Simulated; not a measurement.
# Equation of state of iridium, simple cubic

All numbers below come from an electronic-structure code, DFT, PBE, plane waves (420 eV) with PAW, scalar-relativistic.

The cell is scaled uniformly from the relaxed one, with fractional coordinates and shape fixed. Energies are extrapolated to zero smearing, pressures are those at the given smearing. Magnetic state: spin not included.

```
V (Å³/atom)  E − E₀ (meV/atom)  P (GPa)
     14.983              231.6    42.43
     15.664               92.0    24.67
     16.345               19.6    10.68
     17.026                0.0    -0.32
     17.707               22.1    -8.96
     18.388               76.8   -15.72
     19.069              156.9   -20.96
```

(1) Fit a third-order Birch-Murnaghan equation.

## Answers

(1) V₀ = 16.98 Å³/atom, B₀ = 246 GPa, B₀′ = 5.0.

Time and hardware: 7 timed runs behind this (PBE equation of state) needed 6.9 to 9.4 s of wall time each (median 7.9 s), on one thread (processor not recorded). The program was a development build.
